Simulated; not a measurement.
**Polymorphs of MgH5W**

Computed with an electronic-structure code, DFT PBE, scalar-relativistic, plane waves, PAW. Settings: cutoff 420 eV, Γ-centred meshes spaced at most about 0.3 Å⁻¹, and about 0.25 Å⁻¹ or finer for metals (2π included), Gaussian smearing. No spin polarisation.

Formation energies are uncorrected and refer to the elements' standard structures at the same level (H₂ as a molecule).

All energies are static (0 K, no zero-point motion). Larger cells and other orderings weren't all tried, so the list isn't exhaustive. Spin–orbit coupling, which can matter for W, is left out. With hydrogen, zero-point motion can shift formation energies by some tens of meV/atom.

Invented guesses were relaxed alike, and ends that match in structure were merged. ΔE counts from the first row. Coordination counts H atoms around Mg and W (those within 1.25 times the shortest such distance or 1.15 times the sum of covalent radii; a plus sign parts nearer from farther groups; the shortest distance is added where it is long for a bond). The ends were matched against large subsets of the Crystallography Open Database and the Materials Project, so a missing match doesn't prove that a structure is unreported.

```json
{"#": "1", "reached from": "TlPd5Se type (P4/mmm)", "type and space group": "P4/mmm (No. 123)", "atoms": "7", "Å³/atom": "7.7", "coordination": "Mg 4+8, W 8", "ΔE (meV/atom)": "0", "gap on mesh (eV)": "0.00", "in databases": "no match"}
{"#": "2", "reached from": "HoIn5Co type (P4/mmm)", "type and space group": "P4/mmm (No. 123)", "atoms": "7", "Å³/atom": "8.2", "coordination": "Mg 8 from 2.6 Å, W 12", "ΔE (meV/atom)": "67", "gap on mesh (eV)": "0.00", "in databases": "no match"}
{"#": "3", "reached from": "random cell", "type and space group": "P6/mmm (No. 191)", "atoms": "7", "Å³/atom": "11.8", "coordination": "Mg 2, W 8", "ΔE (meV/atom)": "418", "gap on mesh (eV)": "0.00", "in databases": "no match"}
```

The lowest: Space group P4/mmm (No. 123), tetragonal, a = 2.890 Å, c = 6.441 Å. Mg is surrounded by 4 H at 2.04 Å and 8 H at 2.48 Å; H on a site of symmetry 2mm has 2 W at 1.88 Å and 4 H at 2.04 Å; around H on a site of symmetry 4/mmm lie 4 Mg at 2.04 Å; W has 8 H at 1.88 Å and 4 W at 2.89 Å. Its energy over the elements is +0.18 eV/atom. It can't be a ground state, since the elements alone are lower. An observed structure of this formula, if there is one, may be missing.

```cif
data_structure
_symmetry_space_group_name_H-M 'P4/mmm'
_symmetry_Int_Tables_number 123
_cell_length_a 2.8899
_cell_length_b 2.8899
_cell_length_c 6.4415
_cell_angle_alpha 90.000
_cell_angle_beta 90.000
_cell_angle_gamma 90.000
_cell_volume 53.80
loop_
_atom_site_label
_atom_site_type_symbol
_atom_site_symmetry_multiplicity
_atom_site_Wyckoff_symbol
_atom_site_fract_x
_atom_site_fract_y
_atom_site_fract_z
_atom_site_occupancy
Mg1 Mg 1 c 0.50000 0.50000 0.00000 1
H1 H 4 i 0.00000 0.50000 0.31226 1
H2 H 1 a 0.00000 0.00000 0.00000 1
W1 W 1 b 0.00000 0.00000 0.50000 1
```

The second: Space group P4/mmm (No. 123), tetragonal, a = 2.941 Å, c = 6.640 Å. Mg is surrounded by 8 H at 2.56 Å, 4 Mg at 2.94 Å and 2 W at 3.32 Å; around H on a site of symmetry 2mm lie 2 H at 1.91 Å, 2 W at 1.91 Å, 4 H at 2.08 Å, 1 H at 2.44 Å and 2 Mg at 2.56 Å; H on a site of symmetry 4/mmm has 8 H at 1.91 Å and 4 W at 2.08 Å; around W lie 8 H at 1.91 Å, 4 H at 2.08 Å, 4 W at 2.94 Å and 2 Mg at 3.32 Å. Counting H atoms around Mg and W, the first has Mg 4+8, W 8 and the second has Mg 8 from 2.6 Å, W 12. Cells relaxed within their symmetry can be saddle points. Some structure types and database cells were kept out of the candidates from the start, so a known form may be missing.
